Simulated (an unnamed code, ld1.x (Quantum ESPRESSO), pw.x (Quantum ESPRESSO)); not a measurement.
# Mg: does the RRKJ potential hold in the solid?

ld1.x (Quantum ESPRESSO) 7.5 input, shortened:

```
&input
   title='Mg', zed=12., rel=1, dft='PBE', iswitch=3,
   config='[Ne] 3s1 3p0'
 /
 &inputp
   pseudotype=2, tm=.false., lloc=0,
   nlcc=.false.
 /
2
3P  2  1   0.00   0.00  3.18  3.18  0.0
3S  1  0   1.00   0.00  1.86  1.86  0.0
 &test
   configts(1)='3s1 3p0'
 /
```

Crystal test: fcc Mg in pw.x 7.5, no spin, 13³ k-points, Fermi–Dirac smearing 0.01 Ry, cutoffs 35/140 Ry. The reference is all-electron LAPW (unnamed code) with the same functional, mesh and smearing; V0 and B0 come from Birch–Murnaghan fits to the pressures at five volumes. Errors are pseudo minus all-electron; Δ is the rms difference of the E(V) curves that follow from these fits, minima aligned, over ±6 % about the mean V0. Mesh and smearing are coarse, so the numbers serve the comparison and aren't converged zero-temperature values; the lattice is a test structure that the element need not adopt.

All-electron: a0 = 4.524 Å (V0 = 23.15 Å³/atom), B0 = 35.0 GPa.

How far does the potential miss the all-electron equation of state?

mean pressure error (GPa): +1.20; a0 (Å): 4.575; a0 error (%): +1.13; B0 error (%): -4.7; Δ (meV/atom): 5.9. The largest radius (3.18 bohr) exceeds half the bond length (3.02 bohr), so the spheres overlap, which is one possible source of error among others. This is a poor potential for the solid.

```json
{"V (Å³/atom)": "22.038", "P all-electron (GPa)": "1.91", "P pseudo (GPa)": "3.27"}
{"V (Å³/atom)": "22.618", "P all-electron (GPa)": "0.86", "P pseudo (GPa)": "2.13"}
{"V (Å³/atom)": "23.198", "P all-electron (GPa)": "-0.07", "P pseudo (GPa)": "1.12"}
{"V (Å³/atom)": "23.778", "P all-electron (GPa)": "-0.88", "P pseudo (GPa)": "0.24"}
{"V (Å³/atom)": "24.358", "P all-electron (GPa)": "-1.60", "P pseudo (GPa)": "-0.55"}
```

At the middle volume, how do free energy and pressure move when the wave cutoff is lowered (ecutrho kept at four times it)?

```tsv
cutoff (Ry)	shift of F (meV/atom)	shift of P (GPa)
16	+25.9	-0.17
21	+9.7	-0.11
28	+1.4	+0.01
```

The run at the middle volume (84 k-points, 11 iterations) took about 5.3 s on one core of a shared host (Neoverse-V2, 96 threads, 742 GiB, load 78).
